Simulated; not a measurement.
## Polymorphs of LiC₃

Method: DFT PBE, scalar-relativistic, plane waves, PAW. All cells share a 420 eV cutoff and Γ-centred k meshes spaced at most about 0.3 Å⁻¹ (about 0.25 or finer for metals, 2π included). No spin polarisation.

Energies over the elements count from the elements' standard structures at the same level, with no fitted energy shifts.

All energies are static (0 K, no zero-point motion). Only the structures computed here compete, so a lower one can exist. No dispersion correction is applied, so the spacing and binding between layers, chains or molecules are poorly described (P6_3/m), and this can change margins and order among such cells. In Pm-3m at 6.9 Å³/atom, Pm-3m at 11.4 Å³/atom an odd number of electrons in the primitive cell allows no gap without spin; a larger cell or a magnetic state could open one. The reference form of C is held partly by dispersion forces, which this level lacks.

Invented guesses were relaxed alike, and ends that match in structure were merged. ΔE counts from the first row. Coordination counts C atoms around Li (those within 1.25 times the shortest such distance or 1.15 times the sum of covalent radii; a plus sign parts nearer from farther groups). The ends were matched against large subsets of the Crystallography Open Database and the Materials Project, so a missing match doesn't prove that a structure is unreported.

```json
{"#": "1", "reached from": "Li between graphite sheets, stage 1", "type and space group": "P6/mmm (No. 191)", "atoms": "8", "Å³/atom": "7.5", "coordination": "Li 12", "ΔE (meV/atom)": "0", "gap on mesh (eV)": "0.00", "in databases": "no match", "checks": "no imaginary mode at Γ (other wave vectors untested)"}
{"#": "2", "reached from": "BCl3 type (P6_3/m)", "type and space group": "P6_3/m (No. 176)", "atoms": "8", "Å³/atom": "15.7", "coordination": "Li 3+3", "ΔE (meV/atom)": "1518", "gap on mesh (eV)": "0.00", "in databases": "no match", "checks": "-"}
{"#": "3", "reached from": "Cu3Au (L1_2) type (Pm-3m)", "type and space group": "Cu3Au (L1_2), Pm-3m (No. 221)", "atoms": "4", "Å³/atom": "6.9", "coordination": "Li 12", "ΔE (meV/atom)": "2646", "gap on mesh (eV)": "0.00", "in databases": "no match", "checks": "-"}
{"#": "4", "reached from": "ReO3 type (Pm-3m)", "type and space group": "ReO3, Pm-3m (No. 221)", "atoms": "4", "Å³/atom": "11.4", "coordination": "Li 6", "ΔE (meV/atom)": "3862", "gap on mesh (eV)": "0.00", "in databases": "no match", "checks": "-"}
```

The lowest: Space group P6/mmm (No. 191), hexagonal, a = 4.394 Å, c = 3.603 Å. Li is surrounded by 12 C at 2.32 Å and 3 Li at 2.54 Å; C has 3 C at 1.46–1.47 Å and 4 Li at 2.32 Å. Its energy over the elements is +0.07 eV/atom. The separate elements lie lower, so it is unstable against them. An observed structure of this formula, if there is one, may be missing.

```
Li C
1.0
     4.39430    0.00000    0.00000
    -2.19715    3.80557    0.00000
     0.00000    0.00000    3.60279
Li C
2 6
Direct
  0.33333 0.66667 0.50000
  0.66667 0.33333 0.50000
  0.33241 0.33241 0.00000
  0.00000 0.66759 0.00000
  0.66759 0.00000 0.00000
  0.00000 0.33241 0.00000
  0.66759 0.66759 0.00000
  0.33241 0.00000 0.00000
```

The second: Space group P6_3/m (No. 176), hexagonal, a = 4.502 Å, c = 7.142 Å. Li has 3 C at 2.15 Å and 3 C at 2.47 Å; C has 2 C at 1.41 Å, 1 Li at 2.15 Å and 1 Li at 2.47 Å. Counting C atoms around Li, the first has Li 12 and the second has Li 3+3. The first holds C–C nets (shortest 1.46 Å); the second holds C–C units of three or more atoms (shortest 1.41 Å). Shaken at random and relaxed again, row 1 came back. Cells without such a test can be saddle points.

```
Li C
1.0
     4.50236    0.00000    0.00000
    -2.25118    3.89916    0.00000
     0.00000    0.00000    7.14173
Li C
2 6
Direct
  0.33333 0.66667 0.25000
  0.66667 0.33333 0.75000
  0.80550 0.26846 0.25000
  0.53704 0.80550 0.75000
  0.73154 0.53704 0.25000
  0.19450 0.73154 0.75000
  0.46296 0.19450 0.25000
  0.26846 0.46296 0.75000
```

Some structure types and database cells were kept out of the candidates from the start, so a known form may be missing.
